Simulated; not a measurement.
input.yaml

```yaml
crystal:
  lattice:
    - [14.0, 0.0, 0.0]
    - [0.0, 14.4, 0.0]
    - [0.0, 0.0, 14.8]
  atoms:
    - { symbol: Cm, position: [0.5, 0.5, 0.5], spin: 6.0 }
  symmetry: { detect: false, time_reversal: true }
hamiltonian:
  xc: r2scan
  pseudopotentials:
    kind: paw
    paw:
      Cm: "pseudopotentials/Cm.paw"
basis:
  ecutwfc: 500
  fft_grid_basis: typed
kpoints:
  mp_grid: { grid: [1, 1, 1], shift: [0, 0, 0] }
magnetization:
  spin_polarized: true
scf:
  occupations: { method: fermi_dirac, width: 0.01 }
```

and its output:

```
Warning: where an SCF of this run starts from atoms to list the orders of its open shells, Cm (site 0, from 0) starts with 6.90 μB on its 5f shell, in the place of the 6.00 μB that the deck gives it: an open f shell starts with all that it can hold by Hund's first rule. To start from spheres of the given moment, type scf.initial_density.shell_occupations: []
Engine: dft, aarch64-unknown-linux-gnu
Pseudopotentials: kind: paw
Pseudopotential: Cm, paw, valence charge 18, recommended cutoff 500 eV (meta_gga) 
Functional definition: r2SCAN
  parameter k0 = 0.174
  parameter k1 = 0.065
  parameter a1 = 4.9479
  exchange = r2scan_x(k0 = k0, k1 = k1, a1 = a1)
  correlation = r2scan_c
Crystal: 1 atoms, lattice volume = 2983.680 Å³
Basis set: ecut = 500 eV, 75747 PW (Γ), exchange–correlation on 432×432×432 points (64 copies of the dense FFT grid, shifted against one another)
Bands: 16, of which v1, the nominal top of the filled ones, is band 9 counted from 1 (8 counted from 0)
Symmetry: 1 space group operations
k-points: 1
Non-local potential: Cm, projectors of the file, l = 0: 3, l = 1: 2, l = 2: 2, l = 3: 3
PAW form: soft (Blöchl's): semilocal exchange-correlation on the pseudo side does not see the compensation charge
PAW frozen core: Cm, regenerated for the run's functional (the file was generated under x = pbe(κ = 0.804, μ = 0.2195149727645171), c = pbe(β = 0.06672455060314922))
PAW one-centre angular grid: Cm, 2702 points (default); XC on 160 Gauss nodes
Initial density: superposition of atomic densities (neutral atoms: chi_scale 0, normalization atom)
Starting moments: Σ|m| = 6 μB on 1 of 1 site
Initial wavefunctions: pseudopotential atomic-orbital guess
Functional: x = r2scan, c = r2scan; τ floored in thin density (d = 2e-4 eV/Å³)
iter 1 solved again at ethr=1.35e-3 eV; its pass at ethr=3.10e-3 eV (dr2=2.43e-1 eV) is discarded
SCF iter   1: F=—  HF=-16195.052594 eV  |F-HF|=—  |Δ(HF+E_count)|=         —  Δρ=2.50e-3 (↑2.50e-3 ↓1.11e-3)  dr2=2.46e-1  dr2_τ=7.60e-3  dr2_m=4.44e-2  M=7.521 μB ∫|m|=7.521 μB  β_m=1.00  ethr=1.35e-3  ⟨swp⟩=1.0  Hψ=429  notcnv=0
Mixer restart at iter 1: flushing history
automatic band count: the SCF goes on with 20 bands, as 16 were too few: the levels above may hold too much charge
spin=Collinear: Resta preconditioning applied to the charge; magnetization (m = ρ↑ − ρ↓) channel mixes plain (no charge-response kernel on spin).
SCF iter   2: F=—  HF=-16195.142510 eV  |F-HF|=—  |Δ(HF+E_count)|=   8.99e-2  Δρ=4.39e-4 (↑4.39e-4 ↓3.03e-4)  dr2=6.29e-3  dr2_τ=1.01e-3  dr2_m=2.09e-3  M=7.636 μB ∫|m|=7.640 μB  β_m=1.00  ethr=1.35e-3  ⟨swp⟩=3.0  Hψ=84  notcnv=0  κ⁻¹=1.0e0(r=1)
...
SCF iter  36: F=—  HF=-16195.610102 eV  |F-HF|=—  |Δ(HF+E_count)|=   4.17e-2  Δρ=6.36e-5 (↑6.36e-5 ↓5.26e-5)  dr2=3.75e-4  dr2_τ=5.44e-6  dr2_m=3.99e-5  M=6.000 μB ∫|m|=6.116 μB  ethr=5.56e-6  ⟨swp⟩=14.0  Hψ=461  notcnv=0
SCF iter  37: F=—  HF=-16195.611094 eV  |F-HF|=—  |Δ(HF+E_count)|=   9.91e-4  Δρ=1.30e-5 (↑1.30e-5 ↓9.21e-6)  dr2=9.03e-6  dr2_τ=3.05e-7  dr2_m=1.26e-6  M=6.000 μB ∫|m|=6.113 μB  ethr=2.09e-6  ⟨swp⟩=9.0  Hψ=362  notcnv=0
SCF iter  38: F=—  HF=-16195.611120 eV  |F-HF|=—  |Δ(HF+E_count)|=   2.68e-5  Δρ=4.67e-6 (↑4.67e-6 ↓2.66e-6)  dr2=1.18e-6  dr2_τ=1.83e-8  dr2_m=9.01e-8  M=6.000 μB ∫|m|=6.114 μB  ethr=5.02e-8  ⟨swp⟩=8.0  Hψ=249  notcnv=0
SCF iter  39: F=—  HF=-16195.611121 eV  |F-HF|=—  |Δ(HF+E_count)|=   7.90e-7  Δρ=2.19e-6 (↑2.19e-6 ↓1.23e-6)  dr2=2.93e-7  dr2_τ=2.11e-9  dr2_m=1.39e-8  M=6.000 μB ∫|m|=6.114 μB  ethr=6.53e-9  ⟨swp⟩=5.5  Hψ=198  notcnv=0
SCF iter  40: F=-16195.611121 eV  HF=-16195.611121 eV  |F-HF|=7.40e-9  |Δ(HF+E_count)|=   2.74e-9  Δρ=6.81e-7 (↑6.81e-7 ↓5.62e-7)  dr2=2.73e-8  dr2_τ=6.42e-10  dr2_m=5.73e-9  M=6.000 μB ∫|m|=6.114 μB  ethr=5.56e-10  ⟨swp⟩=4.0  Hψ=164  notcnv=0
SCF iter  41: F=-16195.611121 eV  HF=-16195.611121 eV  |F-HF|=7.02e-9  |Δ(HF+E_count)|=  2.04e-10  Δρ=6.81e-7 (↑6.81e-7 ↓5.62e-7)  dr2=2.72e-8  dr2_τ=6.53e-10  dr2_m=5.81e-9  M=6.000 μB ∫|m|=6.114 μB  ethr=1.52e-10  ⟨swp⟩=1.5  Hψ=149  notcnv=0
SCF 1 converged in 41 iterations: F = -16195.611121 eV  dr2 = 2.72e-8
WARN: iteration 41: the free energy's least curvature, by which a run leaves a close that is no minimum, was not read, or the SCF from beside it or across a barrier not made, at this close: the run had been asked to end by then. Run the deck again, in a run directory of its own, to have that done
SCF converged after 41 iterations
Stability not told: the SCF's own minimisation came to no verdict on its close, and a probe of this close did not settle it; the lowest value that the minimisation read is 3.8e-2 (residual 1.0e-3): no lower mode is shown, and none is ruled out
Magnetization: 6.0000 μB (12.0000 up, 6.0000 down)
Absolute magnetization: 6.1137 μB (∫|ρ↑−ρ↓|, with the PAW one-centre terms)
Spin contamination: 0.0157 ħ² per cell (⟨S²⟩ above its minimum at these occupations)
Per-site moments (μB) at R_I (Å): [(6.000299624981748, 5.775)]
Free energy (F): -16195.611121 eV
Harris-Foulkes:  -16195.611121 eV  (|F-HF|=7.02e-9)
Internal energy: -16195.611121 eV  (E = F + TS)
E sigma→0 (E₀):  -16195.611121 eV
Entropy (-TS):   -0.000001 eV (-0.001 meV/atom)
Fermi energy:    -1.189929 eV
--- Per-component energies (eV) ---
  E_band       = -286.498315
  E_kinetic    = 344.006237
  E_local      = -4861.593797  (includes V_loc(G=0)·N_el)
  E_nonlocal   = 827.359772
  E_hartree    = 2053.805863
  E_xc         = -150.846612
  E_vxc        = -189.276487  (∫ρ·V_xc dr)
  E_paw        = -13949.762734  (= ΣΔE_a)
  E_vpaw       = -527.370243  (= ΣTr[D̂ρ^β])
  E_aug_tail   = 0.000000  (compensation charges beyond the density's cutoff)
  E_vtau       = 12.772021  (kinetic-family band-sum trace: ∫τ·v_τ [+ j·A + Jᵃ·Aᵃ] dr)
  E_ewald      = -459.388518
  E_core_change = 0.808668  (= ΣΔE_core)
  E_smearing   = -0.000001  (= −TS)
  E_closure    = 0.000000  (closes the sum)
  Σ components = -16195.611121   (vs F -16195.611121, Δ=0.00e0)
--- Band table (eV) ---
  k-point 0 ↑: bands = ["-54.8964", "-24.8907", "-24.8905", "-24.8903", "-4.5332", "-4.5331", "-4.5329", "-4.5117", "-4.5116", "-4.5116", "-3.9048", "-3.5443", "-1.0508", "-1.0500", "-0.9193", "-0.9184", "-0.9178", "-0.4755", "-0.4733", "-0.4706"]
  k-point 0 ↓: bands = ["-50.8554", "-22.2132", "-22.2131", "-22.2129", "-3.5304", "-1.3225", "-0.5014", "-0.4987", "-0.4953", "-0.3437", "-0.3399", "-0.3368", "-0.1853", "-0.1827", "-0.1827", "-0.1826", "-0.1781", "0.2542", "0.6388", "0.6390"]
Error: SIGTERM received: cancelled ahead of the end of the searches for a lower state and the checks behind the self-consistent cycle: the result that stood is reported, with what was made of it, and may lie above the state on which the run would have ended. A resume of goes on from the state saved last, or from a result that was left at `state.next`, and makes the searches and checks that nothing else bars: give the resume the same folder of runs
Name the folder of runs with --runs-dir
```

The run was cut off at its time limit.

Open f shells have many self-consistent states, so the state found may not be the lowest.

Time and hardware: the run behind this was stopped at its time limit after 26 min of wall time on 4 threads of Arm Neoverse V2, with a peak memory of 5.7 GiB. Command: `dft run input.yaml --threads 4 --pin off --max-ram 8192MiB --backend cpu --events-out ev --progress --plain --runs-dir out`. The host was shared, and the program was a development build.
